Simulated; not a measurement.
The guess for Ti₂Ag was made by a generator: random cell by space group and Wyckoff sites (P6/mmm, No. 191). The dimensions are guesses.

```xyz
3
Lattice="3.2209 0.0000 0.0000 -1.6105 2.7894 0.0000 0.0000 0.0000 5.9055" Properties=species:S:1:pos:R:3 pbc="T T T"
Ti    0.0000    0.0000    1.9940
Ti    0.0000    0.0000    3.9116
Ag    0.0000    0.0000    0.0000
```

Method: DFT PBE, scalar-relativistic, plane waves, PAW. Cutoff 420 eV, Gaussian smearing, Γ-centred meshes. Cell and atoms relax first on a coarse mesh and then on a finer one. In between, the cell is made exact in the group found at 0.06 Å. In metals the finer mesh still leaves noise of several meV/atom or more. The steps can't lower the symmetry of their start. No spin polarisation in the relaxation; trial moments died out in a coarse test.

A guess keeps its type if space group and coordination stay and the shape of the cell changes little (axis ratios within about 15 %, angles within 6°); the volume may change.

Question: Does this structure survive the relaxation?

Answer: It doesn't keep its type. The symmetry stays P6/mmm (No. 191). The volume per atom grows by 4.2 %, from 17.7 to 18.4 Å³. The shortest distance goes from 1.92 Å (Ti–Ti) to 2.75 Å (Ti–Ti). The ratio c/a of the conventional cell changes by a factor of 1.62. Counting neighbours within 15 % of an atom's shortest distance, the start has Ag 2, Ti 2 and the end Ag 8, Ti 8. In detail, at the end Ti has 7 Ti at 2.75–2.78 Å and 1 Ag at 2.76 Å; around Ag lie 2 Ti at 2.76 Å and 6 Ag at 2.78 Å.

```
Ti Ag
1.0
     2.77966    0.00000    0.00000
    -1.38983    2.40725    0.00000
     0.00000    0.00000    8.25874
Ti Ag
2 1
Direct
  0.00000 0.00000 0.33361
  0.00000 0.00000 0.66639
  0.00000 0.00000 0.00000
```

Energies over the elements count from the elements' standard structures at the same level, with no fitted energy shifts.

Question: At what energy does it end?

Answer: +0.46 eV/atom. A positive value: parting into the elements would lower its energy.

The last run used an 18×18×6 mesh (in the run's order of axes) for its 3-atom cell and Gaussian smearing of 0.10 eV. A structure relaxed within its symmetry needn't be a true minimum. Another cell of Ti2Ag relaxed alike, in P6_3/mmc, lies 0.40 eV/atom lower, so this cell isn't the stable form at this level.

Wall-clock times, where recorded: PBE single point (2 runs, 3 atoms), 1.4 to 5.2 s each; PBE cell relaxation (3 runs, 3 to 6 atoms), 22 to 60 s each. They ran on one thread of Arm Neoverse V2. Launch command: `dft run input.yaml --threads 1 --pin off --max-ram 2560MiB --backend cpu --events-out ev --progress --plain --runs-dir out`. The times give a sense of scale, and aren't a controlled comparison. The hosts were shared, so the times are rough. The program was a development build.
